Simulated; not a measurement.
The calculation used DFT PBE, scalar-relativistic, plane waves, PAW. The final run on the 12-atom cell used 420 eV, a Γ-centred 10×10×2 mesh, 0.02 eV smearing and no spin polarisation.

Energies over the elements count from the elements' standard structures at the same level, with no fitted energy shifts. The references include grey tin.

**Question.** Find a candidate monoclinic semiconductor with formula SnGe₅Te₆, with a gap near 0.5 eV, a formation energy near −0.12 eV/atom and about 29 Å³ per atom, in a cell of 12 atoms.

**Answer.** SnGe₅Te₆, space group Cm (No. 8). Around Sn lie 3 Te at 3.04–3.08 Å and 3 Te at 3.31–3.35 Å; Ge on its first site has 3 Te at 2.84–2.86 Å and 3 Te at 3.28–3.29 Å; Ge on its second site is surrounded by 3 Te at 2.86–2.87 Å and 3 Te at 3.25–3.26 Å; Te on its first site has 3 Ge at 2.84–2.87 Å and 3 Ge at 3.26–3.28 Å; 8 more sites not described.

```cif
data_structure
_symmetry_space_group_name_H-M 'Cm'
_symmetry_Int_Tables_number 8
_cell_length_a 7.7364
_cell_length_b 4.2721
_cell_length_c 21.0849
_cell_angle_alpha 90.000
_cell_angle_beta 91.711
_cell_angle_gamma 90.000
_cell_volume 696.57
loop_
_atom_site_label
_atom_site_type_symbol
_atom_site_symmetry_multiplicity
_atom_site_Wyckoff_symbol
_atom_site_fract_x
_atom_site_fract_y
_atom_site_fract_z
_atom_site_occupancy
Sn1 Sn 2 a 0.49347 0.50000 0.50239 1
Ge1 Ge 2 a 0.31005 0.00000 0.83914 1
Ge2 Ge 2 a 0.14834 0.50000 0.67613 1
Ge3 Ge 2 a 0.31389 0.00000 0.32850 1
Ge4 Ge 2 a 0.14239 0.50000 0.16559 1
Ge5 Ge 2 a 0.47535 0.50000 0.00238 1
Te1 Te 2 a 0.02113 0.00000 0.75251 1
Te2 Te 2 a 0.35520 0.00000 0.59005 1
Te3 Te 2 a 0.18870 0.50000 0.40533 1
Te4 Te 2 a 0.02043 0.00000 0.24274 1
Te5 Te 2 a 0.35258 0.00000 0.07934 1
Te6 Te 2 a 0.18635 0.50000 0.91590 1
```

The volume per atom is 29.02 Å³. The density is 5.95 g/cm³, the formation energy is −0.120 eV/atom and the gap on the 10×10×2 mesh of the 12-atom cell is 0.52 eV.

It was reached by relaxing an invented guess, and it needn't be the stable form of this composition. The answer needn't be unique; the calculation gave this one.

Spin–orbit coupling, which can matter for Te, is left out. Kohn–Sham gaps at this level usually fall short of measured ones. The missing spin–orbit coupling can work the other way here. The reference form of Te is held partly by dispersion forces, which this level lacks. This cell was reached by moving the atoms of another relaxed cell at random and relaxing again, last within the group found; it had no such test of its own.

Wall-clock times with 12 atoms in the input, where recorded: PBE single point, 8.9 s; PBE cell relaxation, 8.8 min. They ran on 4 threads of Arm Neoverse V1. Launch command: `dft run input.yaml --threads 4 --pin off --max-ram 8192MiB --backend cpu --events-out ev --progress --plain --runs-dir out`. Each time covers all that its run computed. The hosts were shared with other jobs. The program was a development build.
